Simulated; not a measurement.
One input, then a changed one: YN (CsCl type)

First run: DFT, PBEsol, PAW with the program's default frozen-core files, scalar-relativistic.

Command: `dft run input.yaml --threads 1 --pin off --max-ram 2048MiB --backend cpu --events-out ev --progress --plain --runs-dir out` It took 1.9 s on 1 thread of Arm Neoverse V1 (shared host), peak memory 0.27 GiB.

```yaml
crystal:
  lattice:
    - [2.4668334084, 0.0, 0.0]
    - [0.0, 2.4668334084, 0.0]
    - [0.0, 0.0, 2.4668334084]
  atoms:
    - { symbol: "Y", position: [0.0, 0.0, 0.0] }
    - { symbol: "N", position: [0.5, 0.5, 0.5] }
kpoints:
  mp_grid: { grid: [13, 13, 13] }
scf:
  occupations: { method: fermi_dirac, width: 0.08 }
hamiltonian:
  xc: pbesol
  pseudopotentials: { kind: paw }
output:
  forces: true
  stress: true
  eigenvalues: true
  populations: true
```

The cell comes from a relaxation on PAW files under the same functional, begun from a prototype that needn't be the stable phase.

This run: volume at 0.58 of the series' base cell.

It converges in 6 SCF iterations at a pressure of 269.5 GPa, cutoff 420 eV.

The input is then changed:

```diff
 kpoints:
-  mp_grid: { grid: [13, 13, 13] }
+  mp_grid: { grid: [10, 10, 10] }
 scf:
   occupations: { method: fermi_dirac, width: 0.08 }
+  n_extra_bands: 4
 hamiltonian:
   xc: pbesol
-  pseudopotentials: { kind: paw }
+  pseudopotentials: { kind: paw_fr }
 output:
   populations: true
+magnetization:
+  noncollinear: true
+  spin_orbit: true
```

Q: Predict the outcome of the changed run.

A: It converges in 8 SCF iterations at a pressure of 269.6 GPa, cutoff 420 eV. More than one line changes, and not each need have an effect. Some of the changed settings are coarser than converged work would use.
